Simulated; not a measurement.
An ordered 8-atom cell of Ga2SbN on the zincblende lattice (P-4m2) was put through the program (plane waves). The starting cell comes from a relaxation with PBE.

The cell given to it:
```xyz
8
Lattice="3.7175 0.0000 0.0000 0.0000 3.7175 0.0000 0.0000 0.0000 11.3603" Properties=species:S:1:pos:R:3 pbc="T T T"
N     1.8588    0.0000    0.9557
Ga    1.8588    1.8588    0.0000
N     0.0000    1.8588   10.4046
Ga    0.0000    0.0000    9.4518
Sb    1.8588    0.0000    7.4938
Ga    1.8588    1.8588    5.6802
Sb    0.0000    1.8588    3.8666
Ga    0.0000    0.0000    1.9085
```

What the program printed (shortened):
```
Pseudopotential: N, paw, valence charge 5, recommended cutoff 500 eV
Pseudopotential: Ga, paw, valence charge 13, recommended cutoff 500 eV
Pseudopotential: Sb, paw, valence charge 15, recommended cutoff 500 eV
Crystal: 8 atoms, lattice volume = 156.999 Å³
Basis set: ecut = 500 eV, 3977 PW (Γ)
Bands: 56, of which v1, the nominal top of the filled ones, is band 46 counted from 1 (45 counted from 0)
Symmetry: 8 space group operations
Space group: P-4m2 (ITA 115)
k-points: 20 of 72
preconditioner: auto → LDOS  [σ=0.020 eV  ℏωp=25.1 eV  β→1.0]
SCF 1 converged in 9 iterations: F = -28928.409026 eV  dr2 = 5.69e-8
relax step 1: F+E_penalty+E_count = -28928.40902602 eV  max|allowed force component| = 5.746e-2 eV/Å  Δτ_max = 0.0000 Å  P = -3.017 GPa  Ω = 156.999 Å³
SCF 2 converged in 10 iterations: F = -28928.477638 eV  dr2 = 3.68e-7
relax step 2: F+E_penalty+E_count = -28928.47763779 eV  max|allowed force component| = 1.462e-1 eV/Å  Δτ_max = 0.0366 Å  P = +0.548 GPa  Ω = 150.256 Å³
SCF 3 converged in 6 iterations: F = -28928.492230 eV  dr2 = 5.97e-7
relax step 3: F+E_penalty+E_count = -28928.49222967 eV  max|allowed force component| = 9.425e-2 eV/Å  Δτ_max = 0.0309 Å  P = +0.312 GPa  Ω = 150.532 Å³
SCF 4 converged in 7 iterations: F = -28928.497353 eV  dr2 = 5.21e-8
relax step 4: F+E_penalty+E_count = -28928.49735344 eV  max|allowed force component| = 1.596e-1 eV/Å  Δτ_max = 0.0120 Å  P = +0.016 GPa  Ω = 150.789 Å³
SCF 5 converged in 8 iterations: F = -28928.516644 eV  dr2 = 2.30e-7
relax step 5: F+E_penalty+E_count = -28928.51664351 eV  max|allowed force component| = 1.141e-1 eV/Å  Δτ_max = 0.0652 Å  P = -0.553 GPa  Ω = 150.347 Å³
SCF 6 converged in 8 iterations: F = -28928.165269 eV  dr2 = 2.37e-7
relax step 6: F+E_penalty+E_count = -28928.16526944 eV  max|allowed force component| = 1.471e0 eV/Å  Δτ_max = 0.1924 Å  P = +7.192 GPa  Ω = 141.145 Å³  (rejected)
SCF 7 converged in 13 iterations: F = -28928.520463 eV  dr2 = 3.11e-11
relax step 7: F+E_penalty+E_count = -28928.52046266 eV  max|allowed force component| = 2.394e-1 eV/Å  Δτ_max = 0.0139 Å  P = -0.320 GPa  Ω = 150.272 Å³
SCF 8 converged in 6 iterations: F = -28928.527253 eV  dr2 = 6.73e-7
relax step 8: F+E_penalty+E_count = -28928.52725317 eV  max|allowed force component| = 1.334e-1 eV/Å  Δτ_max = 0.0417 Å  P = -0.212 GPa  Ω = 150.090 Å³
SCF 9 converged in 6 iterations: F = -28928.528410 eV  dr2 = 1.46e-7
relax step 9: F+E_penalty+E_count = -28928.52841012 eV  max|allowed force component| = 9.274e-2 eV/Å  Δτ_max = 0.0124 Å  P = +0.199 GPa  Ω = 149.419 Å³
SCF 10 converged in 5 iterations: F = -28928.529572 eV  dr2 = 3.18e-7
relax step 10: F+E_penalty+E_count = -28928.52957159 eV  max|allowed force component| = 1.389e-2 eV/Å  Δτ_max = 0.0053 Å  P = -0.013 GPa  Ω = 149.762 Å³
SCF 11 converged in 5 iterations: F = -28928.529611 eV  dr2 = 5.46e-9
relax step 11: F+E_penalty+E_count = -28928.52961097 eV  max|allowed force component| = 8.660e-4 eV/Å  Δτ_max = 0.0006 Å  P = +0.003 GPa  Ω = 149.735 Å³
SCF 12 converged in 7 iterations: F = -28928.528342 eV  dr2 = 3.15e-11
relax step 12: F+E_penalty+E_count = -28928.52834182 eV  max|allowed force component| = 9.750e-4 eV/Å  Δτ_max = 0.0000 Å  P = -0.001 GPa  Ω = 149.735 Å³  (SCF on a basis re-selected at this cell)
SCF converged after 7 iterations
Free energy (F): -28928.528342 eV
Internal energy: -28928.523539 eV  (E = F + TS)
E sigma→0 (E₀):  -28928.525941 eV
Entropy (-TS):   -0.004803 eV (-0.600 meV/atom)
Fermi energy:    9.988912 eV
--- Per-component energies (eV) ---
  E_band       = -544.026359
  E_kinetic    = 1131.388585
  E_local      = -11544.911879
  E_nonlocal   = 2533.013410
  E_hartree    = 5339.581347
  E_xc         = -620.671914
  E_vxc        = -608.641865
  E_paw        = -17486.313983
  E_vpaw       = -2769.778927
  E_vtau       = 35.741637
  E_ewald      = -8278.949645
  E_core_change = -1.659335
  E_smearing   = -0.004803
--- Stress (GPa, compression-positive) ---
        0.006715       0.000000       0.000000
        0.000000       0.006715       0.000000
        0.000000       0.000000      -0.016959
  P = ⅓ Tr σ = -0.0012 GPa (-0.012 kbar)
--- Relaxed structure (11 steps of the walk, 10 accepted, 1 SCFs on fresh bases) ---
  F+E_penalty+E_count = -28928.52834182 eV   max|allowed force component| = 9.750e-4 eV/Å
  cell:  # Å, volume = 149.7348 Å³
    - [3.792296, 0.000000, 0.000000]
    - [0.000000, 3.792296, 0.000000]
    - [0.000000, 0.000000, 10.411620]
  atoms:
    - { symbol: N, position: [0.500000, 0.000000, 0.078904] }
    - { symbol: Ga, position: [0.500000, 0.500000, 0.000000] }
    - { symbol: N, position: [0.000000, 0.500000, 0.921096] }
    - { symbol: Ga, position: [0.000000, 0.000000, 0.830884] }
    - { symbol: Sb, position: [0.500000, 0.000000, 0.662436] }
    - { symbol: Ga, position: [0.500000, 0.500000, 0.500000] }
    - { symbol: Sb, position: [0.000000, 0.500000, 0.337564] }
    - { symbol: Ga, position: [0.000000, 0.000000, 0.169116] }
```

Task: Reconstruct the input.

Result:
```yaml
crystal:
  # lattice and atoms as above
kpoints:
  mp_grid: { grid: [6, 6, 2] }
hamiltonian:
  xc: r2scan
scf:
  occupations: { method: fermi_dirac, width: 0.02 }
relax:
  f_tol: 0.005
  cell: {}
```
The term E_vtau belongs to a meta-GGA, which reads the kinetic-energy density. The relax steps with a changing cell volume need the relax block with cell. Close relatives of this functional can't be ruled out from these lines alone. Keys that only write grids to files are left aside. This is the file that was run; thresholds and some counts can't be read off the log exactly.

Command: `dft run input.yaml --threads 2 --pin off --max-ram 20275MiB --backend cpu --events-out ev --progress --plain --runs-dir out`. It took 2.5 min on 2 threads of AMD EPYC 7R13 Processor (Zen 3), on a shared host, load about 3.9 per core; peak host memory 1.1 GiB.

The calculation is spin-unpolarised, and the structure need not be a phase that has been made.

Where bands overlap, v1 and c1 are numbered by the electron count and aren't everywhere filled or empty.

Overlapping bands make a metal at that level, for which these meshes are coarse; small forces, stresses and energy differences are uncertain. A small overlap in a semilocal functional can be an artefact that a hybrid or GW lifts.
